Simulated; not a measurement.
**NiS2: how the settings move a single-point run**

Aim: see which settings change the result for NiS2, by how much, and at what cost. The cell is built on a prototype (CdCl2 type) and needn't be the phase found in nature.

Computed with an electronic-structure code (reference: DFT, r2SCAN, plane waves, PAW, unless a step's input says otherwise).

2 further runs of the same task are left out: 1 for a known fault of the program, 1 that didn't finish.

### Step 1. The starting structure

The structure is trigonal, space group R-3m (No. 166). Conventional cell: a = 3.310 Å, b = 3.310 Å, c = 15.934 Å, α = 90.00°, β = 90.00°, γ = 120.00°. Ni (site symmetry -3m) is surrounded by 6 S at 2.25 Å. S (site symmetry 3m) has 3 Ni at 2.25 Å as nearest neighbours.

Coordinates:

```
CELL_PARAMETERS angstrom
1.65507 0.95555 5.31124
-1.65507 0.95555 5.31124
0.00000 -1.91110 5.31124
ATOMIC_POSITIONS crystal
Ni 0.00000 0.00000 0.00000
S 0.25937 0.25937 0.25937
S 0.74063 0.74063 0.74063
```

### Step 2. Reference

The input, input.yaml:

```yaml
crystal:
  lattice:
    - [1.6550653282, 0.9555524128, 5.3112369122]
    - [-1.6550653282, 0.9555524128, 5.3112369122]
    - [0.0, -1.9111048255, 5.3112369122]
  atoms:
    - { symbol: Ni, position: [0.0, 0.0, 0.0] }
    - { symbol: S, position: [0.2593667116, 0.2593667116, 0.2593667116] }
    - { symbol: S, position: [0.7406332884, 0.7406332884, 0.7406332884] }
kpoints:
  mp_grid: { grid: [6, 6, 6] }
hamiltonian:
  xc: r2scan
scf:
  occupations: { method: fermi_dirac, width: 0.02 }
  n_extra_bands: 4
output:
  forces: true
  stress: true
  eigenvalues: true
```

On the command line:

```console
$ dft run input.yaml --threads 4 --pin off --max-ram 3686MiB --backend cpu --events-out ev --progress --plain --runs-dir out
```

Output (excerpt; [...] marks lines left out):

```text
Warning: RAYON_NUM_THREADS=4 ignored (pool sized by the plan → 4); use --threads N
[...]
scf.n_extra_bands = 4 over 15 filled bands (N_el = 30.0): the run solves 19 bands
[...]
Pseudopotentials: kind: paw
Pseudopotential: Ni, paw, valence charge 18, recommended cutoff 500 eV (meta_gga), Ni.paw
Pseudopotential: S, paw, valence charge 6, recommended cutoff 500 eV (meta_gga), S.paw
Functional definition: r2SCAN
[...]
Crystal: 3 atoms, lattice volume = 50.398 Å³
Basis set: ecut = 500 eV, 1273 PW (Γ), FFT grids on a1−a3, a2−a3, a3, exchange–correlation on 100×100×180 points (64 copies of the dense FFT grid, shifted against one another)
Bands: 19, of which v1, the nominal top of the filled ones, is band 15 counted from 1 (14 counted from 0)
Symmetry: 12 space group operations
Space group: R-3m (ITA 166), of the structure as read, at distance tolerance 3.7e-5 Å
k-points: 32 of 216
[...]
SCF iter   1: F=—  HF=-7657.763535 eV  |F-HF|=—  |Δ(HF+E_count)|=         —  Δρ=8.15e-3  dr2=1.83e-2  dr2_τ=5.01e-2  ethr=1.77e-3  ⟨swp⟩=6.1  Hψ=3223  notcnv=0
[...]
SCF iter   8: F=-7657.861277 eV  HF=-7657.861277 eV  |F-HF|=4.78e-10  |Δ(HF+E_count)|=   8.71e-9  Δρ=2.15e-6  dr2=1.85e-9  dr2_τ=1.63e-10  ethr=3.33e-10  ⟨swp⟩=5.6  Hψ=2892  notcnv=0
[...]
SCF converged after 8 iterations
Free energy (F): -7657.861277 eV
[...]
E sigma→0 (E₀):  -7657.860953 eV
Entropy (-TS):   -0.000648 eV (-0.216 meV/atom)
Fermi energy:    8.764956 eV
[...]
--- Forces (eV/Å), atoms counted from 1 ---
  atom   1  Ni     0.00000000     0.00000000     0.00000000
  atom   2  S     -0.00000000     0.00000000     0.04132026
  atom   3  S      0.00000000    -0.00000000    -0.04132026
[...]
--- Stress (GPa, compression-positive) ---
        1.369735      -0.000000       0.000000
       -0.000000       1.369735       0.000000
        0.000000       0.000000       1.647591
  P = ⅓ Tr σ = 1.4624 GPa (14.624 kbar)
--- Band table (eV; the first three rows and the last of 32) ---
  k-point 0: bands = ["-99.5614", "-58.4802", "-58.4802", "-58.4269", "-7.3942", "-4.5339", "2.1148", "3.6627", "3.6627", "5.4790", "5.4790", "6.3902", "8.3469", "8.3469", "8.8853", "10.2285", "10.2285", "14.8481", "16.7555"]
[...]
```

Wall time 3.4 s (4 threads of an x86-64 CPU, shared host); peak memory 0.5 GiB.

### Step 3. Changing settings: dispersion rvv10

Changes to input.yaml since step 2:

```diff
@@ -13,2 +13,3 @@
   xc: r2scan
+  dispersion: rvv10
 scf:
```

On the command line:

```console
$ dft run input.yaml --threads 4 --pin off --max-ram 3686MiB --backend cpu --events-out ev --progress --plain --runs-dir out
```

Output (excerpt; [...] marks lines left out):

```text
Warning: RAYON_NUM_THREADS=4 ignored (pool sized by the plan → 4); use --threads N
[...]
scf.n_extra_bands = 4 over 15 filled bands (N_el = 30.0): the run solves 19 bands
[...]
[... 3 set-up lines as earlier in the session ...]
Functional definition: r2SCAN+rVV10
[...]
Crystal: 3 atoms, lattice volume = 50.398 Å³
Basis set: ecut = 500 eV, 1273 PW (Γ), FFT grids on a1−a3, a2−a3, a3, exchange–correlation on 108×108×192 points (64 copies of the dense FFT grid, shifted against one another)
Bands: 19, of which v1, the nominal top of the filled ones, is band 15 counted from 1 (14 counted from 0)
[... 2 set-up lines as earlier in the session ...]
k-points: 32 of 216
[...]
SCF iter   8: F=-7655.790143 eV  HF=-7655.790143 eV  |F-HF|=1.50e-8  |Δ(HF+E_count)|=   6.79e-8  Δρ=7.64e-6  dr2=1.33e-8  dr2_τ=2.17e-10  ethr=3.33e-10  ⟨swp⟩=6.0  Hψ=3210  notcnv=0
[...]
SCF converged after 8 iterations
Free energy (F): -7655.790143 eV
[...]
E sigma→0 (E₀):  -7655.789820 eV
Entropy (-TS):   -0.000647 eV (-0.216 meV/atom)
Fermi energy:    8.742525 eV
[...]
--- Forces (eV/Å), atoms counted from 1 ---
  atom   1  Ni     0.00000000     0.00000000     0.00000000
  atom   2  S     -0.00000000     0.00000000     0.00279297
  atom   3  S      0.00000000    -0.00000000    -0.00279297
[...]
--- Stress (GPa, compression-positive) ---
        0.259141      -0.000000       0.000000
       -0.000000       0.259141       0.000000
        0.000000       0.000000       0.524210
  P = ⅓ Tr σ = 0.3475 GPa (3.475 kbar)
--- Band table (eV; the first three rows and the last of 32) ---
  k-point 0: bands = ["-99.5701", "-58.4873", "-58.4873", "-58.4343", "-7.4110", "-4.5423", "2.0879", "3.6520", "3.6520", "5.4691", "5.4691", "6.3778", "8.3417", "8.3417", "8.8785", "10.2228", "10.2228", "14.8074", "16.6788"]
[...]
```

Run time: 6.7 s. Hardware: 4 threads of an x86-64 CPU, shared host; peak memory 0.55 GiB.

Changing the dispersion term moves the energy by +690.4 meV/atom, and the pressure goes from 1.5 to 0.3 GPa and the largest force goes from 0.04 to 0.00 eV/Å. Cost: 6.7 s against 3.4 s.

### Step 4. Variant: occupations.method cold, occupations.width 0.001

Changes to input.yaml since step 2:

```diff
@@ -14,3 +14,3 @@
 scf:
-  occupations: { method: fermi_dirac, width: 0.02 }
+  occupations: { method: cold, width: 0.001 }
   n_extra_bands: 4
```

On the command line:

```console
$ dft run input.yaml --threads 4 --pin off --max-ram 3686MiB --backend cpu --events-out ev --progress --plain --runs-dir out
```

Output (excerpt; [...] marks lines left out):

```text
Warning: RAYON_NUM_THREADS=4 ignored (pool sized by the plan → 4); use --threads N
[...]
scf.n_extra_bands = 4 over 15 filled bands (N_el = 30.0): the run solves 19 bands
[...]
[... 4 set-up lines as earlier in the session ...]
[...]
Crystal: 3 atoms, lattice volume = 50.398 Å³
Basis set: ecut = 500 eV, 1273 PW (Γ), FFT grids on a1−a3, a2−a3, a3, exchange–correlation on 100×100×180 points (64 copies of the dense FFT grid, shifted against one another)
Bands: 19, of which v1, the nominal top of the filled ones, is band 15 counted from 1 (14 counted from 0)
[... 2 set-up lines as earlier in the session ...]
k-points: 32 of 216
[...]
Free energy (F): -7657.860647 eV
[...]
E sigma→0 (E₀):  -7657.860644 eV
Entropy (-TS):   -0.000009 eV (-0.003 meV/atom)
Fermi energy:    8.812455 eV
[...]
--- Forces (eV/Å), atoms counted from 1 ---
  atom   1  Ni     0.00000000     0.00000000    -0.00000000
  atom   2  S     -0.00000000     0.00000000     0.04118913
  atom   3  S      0.00000000    -0.00000000    -0.04118913
[...]
--- Stress (GPa, compression-positive) ---
        1.369764      -0.000000       0.000000
       -0.000000       1.369764       0.000000
        0.000000       0.000000       1.646980
  P = ⅓ Tr σ = 1.4622 GPa (14.622 kbar)
--- Band table (eV; the first three rows and the last of 32) ---
  k-point 0: bands = ["-99.5613", "-58.4802", "-58.4802", "-58.4268", "-7.3942", "-4.5339", "2.1148", "3.6627", "3.6627", "5.4790", "5.4790", "6.3902", "8.3469", "8.3469", "8.8853", "10.2286", "10.2286", "14.8481", "16.7555"]
[...]
```

It took 4.8 s on 4 threads of an x86-64 CPU, shared host; peak memory 0.51 GiB.

Changing the smearing hardly moves the energy: +0.1 meV/atom. Cost: 11 SCF cycles against 8.

### Step 5. Changing settings: occupations.method cold, occupations.width 0.2

Changes to input.yaml since step 2:

```diff
@@ -14,3 +14,3 @@
 scf:
-  occupations: { method: fermi_dirac, width: 0.02 }
+  occupations: { method: cold, width: 0.2 }
   n_extra_bands: 4
```

On the command line:

```console
$ dft run input.yaml --threads 4 --pin off --max-ram 3686MiB --backend cpu --events-out ev --progress --plain --runs-dir out
```

Output (excerpt; [...] marks lines left out):

```text
Warning: RAYON_NUM_THREADS=4 ignored (pool sized by the plan → 4); use --threads N
[...]
scf.n_extra_bands = 4 over 15 filled bands (N_el = 30.0): the run solves 19 bands
[...]
[... 4 set-up lines as earlier in the session ...]
[...]
Crystal: 3 atoms, lattice volume = 50.398 Å³
Basis set: ecut = 500 eV, 1273 PW (Γ), FFT grids on a1−a3, a2−a3, a3, exchange–correlation on 100×100×180 points (64 copies of the dense FFT grid, shifted against one another)
Bands: 19, of which v1, the nominal top of the filled ones, is band 15 counted from 1 (14 counted from 0)
[... 2 set-up lines as earlier in the session ...]
k-points: 32 of 216
[...]
Free energy (F): -7657.859745 eV
[...]
E sigma→0 (E₀):  -7657.860524 eV
Entropy (-TS):   0.002337 eV (0.779 meV/atom)
Fermi energy:    8.675388 eV
[...]
--- Forces (eV/Å), atoms counted from 1 ---
  atom   1  Ni     0.00000000    -0.00000000    -0.00000000
  atom   2  S     -0.00000000     0.00000000     0.05796493
  atom   3  S      0.00000000    -0.00000000    -0.05796493
[...]
--- Stress (GPa, compression-positive) ---
        1.405385      -0.000000       0.000000
       -0.000000       1.405385       0.000000
        0.000000       0.000000       1.558992
  P = ⅓ Tr σ = 1.4566 GPa (14.566 kbar)
--- Band table (eV; the first three rows and the last of 32) ---
  k-point 0: bands = ["-99.5604", "-58.4790", "-58.4790", "-58.4262", "-7.3933", "-4.5335", "2.1143", "3.6640", "3.6640", "5.4801", "5.4801", "6.3904", "8.3475", "8.3475", "8.8853", "10.2291", "10.2291", "14.8483", "16.7553"]
[...]
```

Run time: 3.6 s. Hardware: 4 threads of an x86-64 CPU, shared host; peak memory 0.5 GiB.

Changing the smearing leaves the energy as it was (+0.1 meV/atom).

### Step 6. Changed: accuracy high

Changes to input.yaml since step 2:

```diff
@@ -20 +20,2 @@
   eigenvalues: true
+accuracy: high
```

On the command line:

```console
$ dft run input.yaml --threads 4 --pin off --max-ram 3686MiB --backend cpu --events-out ev --progress --plain --runs-dir out
```

Output (excerpt; [...] marks lines left out):

```text
Warning: RAYON_NUM_THREADS=4 ignored (pool sized by the plan → 4); use --threads N
[...]
scf.n_extra_bands = 4 over 15 filled bands (N_el = 30.0): the run solves 19 bands
[...]
[... 4 set-up lines as earlier in the session ...]
[...]
Crystal: 3 atoms, lattice volume = 50.398 Å³
Basis set: ecut = 500 eV, 1273 PW (Γ), FFT grids on a1−a3, a2−a3, a3, exchange–correlation on 150×150×240 points (125 copies of the dense FFT grid, shifted against one another)
Bands: 19, of which v1, the nominal top of the filled ones, is band 15 counted from 1 (14 counted from 0)
[... 2 set-up lines as earlier in the session ...]
k-points: 32 of 216
[...]
SCF iter  10: F=-7657.861282 eV  HF=-7657.861282 eV  |F-HF|=1.82e-12  |Δ(HF+E_count)|=  1.82e-12  Δρ=7.48e-8  dr2=2.48e-12  dr2_τ=6.61e-14  ethr=1.00e-12  ⟨swp⟩=6.0  Hψ=2985  notcnv=0
[...]
SCF converged after 10 iterations
Free energy (F): -7657.861282 eV
[...]
E sigma→0 (E₀):  -7657.860958 eV
Entropy (-TS):   -0.000648 eV (-0.216 meV/atom)
Fermi energy:    8.764950 eV
[...]
--- Forces (eV/Å), atoms counted from 1 ---
  atom   1  Ni     0.00000000    -0.00000000     0.00000000
  atom   2  S     -0.00000000     0.00000000     0.04132077
  atom   3  S      0.00000000    -0.00000000    -0.04132077
[...]
--- Stress (GPa, compression-positive) ---
        1.369672      -0.000000       0.000000
       -0.000000       1.369672       0.000000
        0.000000       0.000000       1.647563
  P = ⅓ Tr σ = 1.4623 GPa (14.623 kbar)
--- Band table (eV; the first three rows and the last of 32) ---
  k-point 0: bands = ["-99.5614", "-58.4802", "-58.4802", "-58.4269", "-7.3942", "-4.5339", "2.1148", "3.6627", "3.6627", "5.4790", "5.4790", "6.3902", "8.3468", "8.3468", "8.8852", "10.2285", "10.2285", "14.8481", "16.7554"]
[...]
```

Run time: 5 s. Hardware: 4 threads of an x86-64 CPU, shared host; peak memory 0.72 GiB.

Changing the accuracy level hardly moves the energy: 0.0 meV/atom. Cost: 10 SCF cycles against 8, 5 s against 3.4 s.

### Step 7. All runs together

```csv
run,ending,energy change,pressure (GPa),gap (eV),force (eV/Å),cycles,time
reference,converged,0,1.5,0.00,0.04,8,3.4 s
1: dispersion rvv10,converged,+690.4 meV/atom (offset of the dispersion model),0.3,0.00,0.00,8,6.7 s
"2: occupations.method cold, occupations.width 0.001",converged,+0.1 meV/atom (σ→0),1.5,0.00,0.04,11,4.8 s
"3: occupations.method cold, occupations.width 0.2",converged,+0.1 meV/atom (σ→0),1.5,0.00,0.06,8,3.6 s
4: accuracy high,converged,0.0 meV/atom,1.5,0.00,0.04,10,5 s
```

Residual by cycle in the longest SCF loop of each run; runs are numbered as in the table. The quantity is the density residual dr2, in eV.

```csv
cycle,reference,run 1,run 2,run 3,run 4
1,0.0183,0.0305,0.0183,0.0182,0.0183
2,0.0693,0.114,0.00329,0.131,0.0695
3,0.0116,0.0101,0.0034,0.0124,0.0117
4,3.9e-4,4.8e-4,2.8e-4,6.6e-4,3.9e-4
5,7.8e-5,1.6e-4,4.2e-4,1.3e-4,7.7e-5
6,3.4e-5,3.8e-5,3.8e-4,3.3e-5,3.4e-5
7,1.9e-7,1.1e-7,2.9e-4,5.2e-8,2.0e-7
8,1.9e-9,1.3e-8,1.8e-4,1.1e-8,1.9e-9
9,-,-,3.0e-5,-,1.7e-10
10,-,-,1.0e-6,-,2.5e-12
11,-,-,2.6e-8,-,-
```

The pressure spans 0.3 to 1.5 GPa over the reference and the converged variants. The reference has no spin polarisation; with Ni present, a magnetic state may lie lower.
